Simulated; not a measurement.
The elements of this relaxed trial crystal are hidden behind letters.

```
lattice vectors (Å)
   7.3459    0.0000    0.0000
   0.0000    7.3459    0.0000
   0.0000    0.0000   11.7758
fractional positions
X 0.5000 0.0000 0.0000
X 0.0000 0.5000 0.5000
X 0.0000 0.0000 0.2500
X 0.0000 0.0000 0.7500
Z 0.2743 0.0000 0.1470
Z 0.7257 0.0000 0.1470
Z 0.2743 0.0000 0.8530
Z 0.7257 0.0000 0.8530
Z 0.0000 0.2743 0.3530
Z 0.0000 0.7257 0.3530
Z 0.0000 0.2743 0.6470
Z 0.0000 0.7257 0.6470
```

Computed with DFT PBE, scalar-relativistic, plane waves, PAW. Settings of the last relaxation (12-atom cell): 420 eV, 4×4×2 k points, Gaussian smearing of 0.02 eV, no spin polarisation.

* Space group: P4_2/mmc (No. 131)
* Conventional cell: a = 7.346 Å, c = 11.776 Å
* Volume per atom: 52.95 Å³
* Density: 1.00 g/cm³
* Energy over the elements: −1.667 eV/atom
* Gap on the 4×4×2 mesh of the 12-atom cell: 4.16 eV

Energies are uncorrected and count from the elements' standard states at the same level.

Q: X is an s-block element of period 3 and Z is a p-block element of period 3. Which elements are they?

A: X = Mg, Z = Cl, so the formula is MgCl2. Density times volume gives a mean mass of 1.00 × 52.95/1.6605 = 31.9 u per atom, and this set has 31.7 u. Among the elements that the hints allow, noble gases aside, only these give it. Mg on a site of symmetry mmm has 4 Cl at 2.40 Å; Mg on a site of symmetry -4m2 has 4 Cl at 2.35 Å; Cl is surrounded by 2 Mg at 2.35–2.40 Å.

Kohn–Sham gaps at this level usually fall short of measured ones. A structure relaxed within its symmetry needn't be a true minimum.

Wall-clock times with 12 atoms in the input, where recorded: PBE single point, 19 s; PBE cell relaxation (2 runs), 1.9 to 2.4 min each. They ran on one thread of Intel Xeon. Launch command: `dft run input.yaml --threads 1 --pin off --max-ram 2560MiB --backend cpu --events-out ev --progress --plain --runs-dir out`. Each time covers all that its run computed. The hosts were shared, so the times are rough. The program was a development build.
